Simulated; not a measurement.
Be5Au: XPS core lines

Cell: a COD entry, ions relaxed with PBE at fixed cell, repeated to a supercell; a hole's nearest image is 6.1 Å away.

Space group F-43m (No. 216); a = 6.0970 Å.

```csv
site,Wyckoff,site symmetry,x,y,z
Be1,16e,.3m,0.6248,0.3752,0.6248
Be17,4d,-43m,0.7500,0.7500,0.7500
Au21,4a,-43m,0.0000,0.0000,0.0000
```

One atom of each set is listed.

Level of theory: DFT, PBE, plane waves and PAW, scalar-relativistic, 420 eV cutoff, Γ-centred 4×4×4 k-points, Fermi–Dirac smearing 0.05 eV.

Each value is a total-energy difference between the cell with one core hole and the ground state (ΔSCF), counted from the Fermi energy. 

(1) Give the Au 4f lines of each distinct site.

Absolute PBE values can be off by an eV or more, and the 3d and 4f lines of heavy atoms by several eV. Multiplets, satellites and widths aren't calculated.

Hardware: 1 thread of Arm Neoverse V1 (aarch64; 8 cores open to the job, memory cap 2.5 GiB, no GPU), a shared host with a load of 0.5 a core. Wall time 83 s, CPU time 83 s, peak memory 0.72 GiB.

## Answers

(1) 

| line | atom | first shell | E_B (eV) | j = l + ½ / j = l − ½ (eV) |
| --- | --- | --- | --- | --- |
| Au 4f | 21 | 16 Be at 2.53–2.64 Å | 87.1 | 85.6 / 89.2 |

For p, d and f shells E_B is the weighted mean of the two lines, whose splitting comes from the free atom's Dirac orbitals.
